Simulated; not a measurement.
Method: DFT PBE, scalar-relativistic, plane waves, PAW. Settings: cutoff 420 eV, Γ-centred meshes spaced at most about 0.3 Å⁻¹, and about 0.25 Å⁻¹ or finer for metals (2π included), Gaussian smearing. No spin polarisation in the final relaxations.

Temperature and zero-point effects are left out. All come from trial cells, and lower structures may exist.

Question: Order these relaxed structures of ZrS2 by energy, lowest first, with the energy over the lowest of them.
A.

Space group P-6m2 (No. 187). a = 4.275 Å, b = 4.275 Å, c = 3.609 Å, α = 90.00°, β = 90.00°, γ = 120.00°
| atom | site | symmetry | x | y | z |
| --- | --- | --- | --- | --- | --- |
| Zr | 1f | -6m2 | 0.6667 | 0.3333 | 0.5000 |
| S | 1b | -6m2 | 0.0000 | 0.0000 | 0.5000 |
| S | 1c | -6m2 | 0.3333 | 0.6667 | 0.0000 |

B.

Space group Pmc2_1 (No. 26). a = 3.777 Å, b = 4.935 Å, c = 6.400 Å, α = 90.00°, β = 90.00°, γ = 90.00°
| atom | site | symmetry | x | y | z |
| --- | --- | --- | --- | --- | --- |
| Zr | 2b | m.. | 0.5000 | 0.3607 | 0.1479 |
| S | 2b | m.. | 0.5000 | 0.1202 | 0.4971 |
| S | 2a | m.. | 0.0000 | 0.6173 | 0.3550 |

Answer: B (0 meV/atom), A (278 meV/atom). Forms: B Pmc2_1; A P-6m2. Counting S atoms around Zr (those within 1.25 times the shortest such distance or 1.15 times the sum of covalent radii; a plus sign parts nearer from farther groups): B has Zr 7; A has Zr 3+6.

Cells relaxed within their symmetry can be saddle points. The Pmc2_1 cell of ZrS2 came from shaking the P-6m2 one. The part of the Crystallography Open Database at hand lists ZrS2 in space group No. 164, which no cell shown has. Some candidate types were left out of the draw beforehand, so a known form may be missing.

Timing: of two of the runs behind this (PBE cell relaxation; inputs of 3 to 6 atoms), the shorter needed 21 s of wall time and the longer 74 s, on one thread of Intel Xeon 6975P-C (Granite Rapids). Launch command: `dft run input.yaml --threads 1 --pin off --max-ram 2048MiB --backend cpu --events-out ev --progress --plain --runs-dir out`. The hosts were shared, so the times are rough. The program was a development build.
